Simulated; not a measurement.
**What settings do to one calculation: F started on an As site in chalcopyrite ZnSiAs2, 16 atoms, charge 0**

unnamed code (PAW, plane waves), atoms fixed. The base input:

```yaml
crystal:
  lattice:
    - [5.585663, -0.000371, -0.000099]
    - [-0.000371, 5.585663, -0.000099]
    - [-0.000193, -0.000193, 10.915712]
  atoms:
    - { symbol: Zn, position: [0.993131, 0.007809, 0.001415] }
    - { symbol: Zn, position: [0.006467, 0.512730, 0.254102] }
    - { symbol: Zn, position: [0.497685, 0.002164, 0.754047] }
    - { symbol: Zn, position: [0.498633, 0.500872, 0.497230] }
    - { symbol: Si, position: [0.997215, 0.985532, 0.493526] }
    - { symbol: Si, position: [0.496021, 0.003962, 0.251842] }
    - { symbol: Si, position: [0.503575, 0.502660, 0.999853] }
    - { symbol: Si, position: [0.998936, 0.500041, 0.750129] }
    - { symbol: As, position: [0.260079, 0.256120, 0.128492] }
    - { symbol: As, position: [0.745154, 0.745317, 0.126868] }
    - { symbol: As, position: [0.758731, 0.234681, 0.368624] }
    - { symbol: As, position: [0.245198, 0.753237, 0.371461] }
    - { symbol: As, position: [0.248303, 0.736429, 0.880052] }
    - { symbol: As, position: [0.770433, 0.754643, 0.622510] }
    - { symbol: As, position: [0.740805, 0.265941, 0.873744] }
    - { symbol: F, position: [0.241443, 0.252014, 0.627220] }
kpoints:
  mp_grid: { grid: [2, 2, 2], shift: [0.5, 0.5, 0.5] }
hamiltonian:
  xc: pbesol
scf:
  occupations: { method: fermi_dirac, width: 0.01 }
output:
  forces: true
  eigenvalues: true
  stress: true
  populations: true
```

Command:

```sh
dft run in.yaml --threads 7 --pin off --max-ram 13300MiB --runs-dir r --events-out ev --progress --plain
```

It converged in 10 iterations and 3.8 s of wall time on 7 threads of a Neoverse-V2 processor, on a host shared with other runs; peak host memory 1.1 GiB; largest force component 1.08 eV/Å, pressure -0.54 GPa. The cutoff was the default, 420 eV. The base isn't a converged reference: it has few k points, and its atoms are unrelaxed. Each run below changes the keys shown and caps the iterations.

```
run                                                           changed         ending  iterations  free energy less the base (meV per atom)  rms change of forces (eV/Å)  change of pressure (GPa)  wall time (s, shared host)
  1                                        max_iter 2, width 0.001 eV  not converged           –                                         –                            –                         –                           –
  2                                                       max_iter 80      converged          10                                       0.0                        0.000                      0.00                     3.1 CPU
  3  ecutrho_ratio 3, max_iter 80, k points a 2×2×2 mesh centred on Γ      converged           9                                       6.1                        0.158                      0.45                     2.3 CPU
  4                   max_iter 50, k points a 2×2×2 mesh centred on Γ      converged           9                                       6.1                        0.158                      0.45                     2.4 CPU
  5                                                       max_iter 14      converged          10                                       0.0                        0.000                      0.00                     3.2 CPU
  6                                      n_extra_bands 0, max_iter 80        refused           –                                         –                            –                         –                           –
```

Q: Which changes leave the result alone, and which of the same physical model moves the forces most?

A: The forces move by under 0.002 eV/Å in runs 2, 5. Run 3 (ecutrho_ratio 3, max_iter 80, k points a 2×2×2 mesh centred on Γ) moves them most among the runs with the same functional, charge and dispersion term, by 0.158 eV/Å.

Q: Why did some runs give no result?

A: - run 1: did not converge after 2 iterations: dr2 = 5.78e-2 (threshold 1.00e-7), under the density mixer `msr1`, which `scf.mixing.algorithm: auto` chose by the deck's other keys (type `scf.mixing.algorithm: msr1` to keep it);
- run 6: inconsistent input (scf.n_extra_bands, scf.occupations.method): n_bands = 88 leaves no empty band above the 88 bands per channel that the deck's 176 electrons occupy, and the occupations search for the Fermi level (a smearing at a finite width, or …
